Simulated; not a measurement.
**Structures of HfPb3: which is lowest?**

Plane-wave DFT with scalar-relativistic PAW potentials, cutoff 420 eV, Γ-centred meshes chosen by cell and gap, Gaussian smearing with energies taken to zero width. Every cell was relaxed (cell and atoms) in a run of its own, within the symmetry of its start. Functional: PBE.

Relaxed structures (starts from databases or built by putting these elements on another compound's sites):
A. Pm-3m, 4 atoms in the computed cell, a = 4.796 Å; sites (symmetry × multiplicity) Hf m-3m × 1, Pb 4/mm.m × 3; start: built
B. Fm-3m, 4 atoms in the computed cell, a = 7.688 Å; sites (symmetry × multiplicity) Hf m-3m × 4, Pb -43m × 8 + m-3m × 4; start: built

Task: Rank them by energy. Could pressure change the order?

Result:
| structure | group | E − E(lowest) (meV/atom) | V (Å³/atom) | gap on mesh (eV) |
| --- | --- | --- | --- | --- |
| A | Pm-3m | 0.0 | 27.58 | 0.00 |
| B | Fm-3m | 102 | 28.40 | 0.00 |

A is lowest, 102 meV/atom under B. The lowest is also the densest of these, so pressure wouldn't bring one of the others in at first order. Other structures may lie lower than all of these, and vibrations aren't counted.

Spin-orbit coupling is left out, which matters for the bands of heavy elements. For Tl, Pb and Bi spin-orbit coupling shifts energies too.

Of two timed runs behind this (PBE cell relaxation; inputs of 4 atoms), the shorter took 52 s of wall time and the longer 80 s, on one thread of Intel Xeon Platinum 8488C (Sapphire Rapids). Launch command: `dft run input.yaml --threads 1 --pin off --max-ram 2560MiB --backend cpu --events-out ev --progress --plain --runs-dir out`. The hosts were shared, so the times are rough. The program was a development build.
